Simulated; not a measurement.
Put LaBe2 in P3m1 (No. 156): La on 1a and 1b; Be on 3d and 1a.

Method: DFT PBE, scalar-relativistic, plane waves, PAW. Cutoff 420 eV, Γ-centred mesh, Gaussian smearing, no spin polarisation.

The zero of energy is the elements' standard structures at the same level; no fitted shifts are applied.

**Question.** Predict the relaxed structure.

**Answer.**

Space group P3m1 (No. 156). a = 4.132 Å, b = 4.132 Å, c = 8.246 Å, α = 90.00°, β = 90.00°, γ = 120.00°
```tsv
atom	site	symmetry	x	y	z
La	1a	3m.	0.0000	0.0000	0.7278
La	1b	3m.	0.3333	0.6667	0.1247
Be	3d	.m.	0.5004	0.4996	0.4536
Be	1a	3m.	0.0000	0.0000	0.3702
```

La on its first site has 7 Be at 2.95–3.06 Å and 9 La at 4.05–4.13 Å; La on its second site is surrounded by 6 Be at 2.96–3.13 Å and 9 La at 4.05–4.13 Å; Be on a site of symmetry m is surrounded by 6 Be at 2.06–2.18 Å and 3 La at 2.96–3.06 Å; Be on a site of symmetry 3m has 6 Be at 2.18 Å, 1 La at 2.95 Å and 3 La at 3.13 Å. Another local minimum with the same sites may exist.

**Question.** And its energy and gap?

**Answer.** The energy over the elements is +0.07 eV/atom and the gap on the 12×12×6 mesh of the 6-atom cell is 0 eV (the bands overlap slightly). It can't be a ground state, since the elements alone are lower.

The last run used Gaussian smearing of 0.01 eV. The zero gap may come from the functional, which often closes small gaps, or the cell may be a true semimetal. A later test with randomly moved atoms came back to the same energy, though modes that don't fit the test's cell weren't probed.

Cost: of two of the runs behind this (PBE cell relaxation; inputs of 6 atoms), the shorter took 54 s of wall time and the longer 3.2 min, on one thread of Intel Xeon at 2.7 GHz. Launch command: `dft run input.yaml --threads 1 --pin off --max-ram 2560MiB --backend cpu --events-out ev --progress --plain --runs-dir out`. The hosts were shared, so the times are rough. The program was a development build.
